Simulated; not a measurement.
Relaxed sheet of GaN (a trial structure of the honeycomb type):

```
Ga N
1.0
     3.20648    0.00000    0.00000
    -1.60324    2.77689    0.00000
     0.00000    0.00000   28.00000
Ga N
1 1
Cartesian
  0.0000 1.8513 14.0000
  1.6032 0.9256 14.0000
```

Computed with DFT PBE+D3(BJ), scalar-relativistic, plane waves, PAW. Cutoff 420 eV; k points 12×12×1 on the computed 2-atom cell (Γ-centred); Gaussian smearing, width 0.02 eV; no spin polarisation. The sheet is isolated along c (Coulomb cut-off).

Atoms relax at each strain; stress is positive in compression. Unstrained: gap 2.19 eV, thickness 0.000 Å.

(1) Which strain in the plane gives ΔE (meV/cell) = 15.8, σxx (N/m) = 2.86, σyy (N/m) = 1.37?

Results:

(1) Strain along x (y held) of -2 %. Stress that grows in proportion gives ΔE = ½σεA, with A = 8.90 Å² unstrained, so ε is about -2.0 %; positive stress means squeezing. The gap is then 2.35 eV.

Run times: 4 of the runs behind this (inputs of 2 atoms) took 27 to 53 s of wall time each, on one thread of AMD EPYC 7R43 (Zen 3) or Intel Xeon Platinum 8488C (Sapphire Rapids). The hosts were shared, so the times are rough. The program was a development build.
